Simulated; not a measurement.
input.yaml

```yaml
crystal:
  lattice:
    - [0.0, 2.9574046168, 2.9574046168]
    - [2.9574046168, 0.0, 2.9574046168]
    - [2.9574046168, 2.9574046168, 0.0]
  atoms:
    - { symbol: W, position: [0.125, 0.125, 0.125] }
    - { symbol: W, position: [0.875, 0.875, 0.875] }
hamiltonian:
  xc: blyp
  pseudopotentials:
    kind: paw
    paw:
      W: "pseudopotentials/W.paw"
basis:
  ecutwfc: 420
  fft_grid_basis: typed
kpoints:
  mp_grid: { grid: [15, 15, 15], shift: [0, 0, 0] }
magnetization:
  spin_polarized: false
scf:
  occupations: { method: fermi_dirac, width: 0.1 }
```

Output

```
Engine: dft, aarch64-unknown-linux-gnu
Pseudopotentials: kind: paw
Pseudopotential: W, paw, valence charge 14, recommended cutoff 420 eV (normal) 
Functional definition: BLYP
  parameter beta = 0.0042
  parameter a = 0.04918
  parameter b = 0.132
  parameter c = 0.2533
  parameter d = 0.349
  exchange = b88_x(beta = beta)
  correlation = lyp_c(a = a, b = b, c = c, d = d)
Crystal: 2 atoms, lattice volume = 51.732 Å³
Basis set: ecut = 420 eV, 965 PW (Γ), exchange–correlation on 60×60×60 points (8 copies of the dense FFT grid, shifted against one another)
Bands: 18, of which v1, the nominal top of the filled ones, is band 14 counted from 1 (13 counted from 0)
Symmetry: 48 space group operations
Space group: Fd-3m (ITA 227), of the structure as read, at distance tolerance 3.7e-5 Å
k-points: 120 of 3375
Non-local potential: W, projectors of the file, l = 0: 3, l = 1: 2, l = 2: 2, l = 3: 1
PAW form: soft (Blöchl's): semilocal exchange-correlation on the pseudo side does not see the compensation charge
PAW frozen core: W, regenerated for the run's functional, and the local potential with it (the file was generated under x = pbe(κ = 0.804, μ = 0.2195149727645171), c = pbe(β = 0.06672455060314922))
PAW one-centre angular grid: W, 590 points (default); XC on 64 Gauss nodes
Initial density: superposition of atomic densities (neutral atoms: chi_scale 0, normalization atom), corrected by the library's trained network
Initial wavefunctions: pseudopotential atomic-orbital guess
Functional: x = b88, c = lyp
SCF iter   1: F=—  HF=-20813.910336 eV  |F-HF|=—  |Δ(HF+E_count)|=         —  Δρ=9.24e-3  dr2=7.44e-2  ethr=1.77e-3  ⟨swp⟩=5.1  Hψ=10371  notcnv=0
SCF iter   2: F=—  HF=-20813.898135 eV  |F-HF|=—  |Δ(HF+E_count)|=   1.22e-2  Δρ=5.86e-3  dr2=3.20e-2  ethr=2.66e-4  ⟨swp⟩=1.0  Hψ=3120  notcnv=0
SCF iter   3: F=—  HF=-20813.889684 eV  |F-HF|=—  |Δ(HF+E_count)|=   8.45e-3  Δρ=1.02e-3  dr2=6.66e-4  ethr=1.14e-4  ⟨swp⟩=2.0  Hψ=2897  notcnv=0
SCF iter   4: F=—  HF=-20813.889972 eV  |F-HF|=—  |Δ(HF+E_count)|=   2.89e-4  Δρ=2.61e-4  dr2=3.31e-5  ethr=2.38e-6  ⟨swp⟩=2.1  Hψ=2831  notcnv=0
SCF iter   5: F=—  HF=-20813.890024 eV  |F-HF|=—  |Δ(HF+E_count)|=   5.19e-5  Δρ=6.17e-5  dr2=1.68e-6  ethr=1.18e-7  ⟨swp⟩=2.0  Hψ=2875  notcnv=0
SCF iter   6: F=—  HF=-20813.890029 eV  |F-HF|=—  |Δ(HF+E_count)|=   4.84e-6  Δρ=1.61e-5  dr2=1.03e-7  ethr=5.99e-9  ⟨swp⟩=2.0  Hψ=2939  notcnv=0
SCF iter   7: F=-20813.890029 eV  HF=-20813.890029 eV  |F-HF|=1.89e-8  |Δ(HF+E_count)|=   4.03e-7  Δρ=3.30e-6  dr2=3.34e-9  ethr=3.57e-10  ⟨swp⟩=2.1  Hψ=4370  notcnv=0
SCF 1 converged in 7 iterations: F = -20813.890029 eV  dr2 = 3.34e-9
SCF converged after 7 iterations
Free energy (F): -20813.890029 eV
Harris-Foulkes:  -20813.890029 eV  (|F-HF|=1.89e-8)
Internal energy: -20813.793719 eV  (E = F + TS)
E sigma→0 (E₀):  -20813.841874 eV
Entropy (-TS):   -0.096310 eV (-48.155 meV/atom)
Fermi energy:    12.214937 eV
--- Per-component energies (eV) ---
  E_band       = -417.925664
  E_kinetic    = 891.772608
  E_local      = -2275.287839  (includes V_loc(G=0)·N_el)
  E_nonlocal   = 10.112105
  E_hartree    = 832.594730
  E_xc         = -520.632762
  E_vxc        = -460.069994  (∫ρ·V_xc dr)
  E_paw        = -17182.349558  (= ΣΔE_a)
  E_vpaw       = -249.642390  (= ΣTr[D̂ρ^β])
  E_aug_tail   = -0.000121  (compensation charges beyond the density's cutoff)
  E_ewald      = -2570.382897
  E_core_change = 0.380013  (= ΣΔE_core)
  E_smearing   = -0.096310  (= −TS)
  E_closure    = 0.000000  (closes the sum)
  Σ components = -20813.890029   (vs F -20813.890029, Δ=0.00e0)
```

The run behind this (2 atoms in its input) took 3.5 s of wall time on 2 threads of Arm Neoverse N1. The host was shared, and the program was a development build.
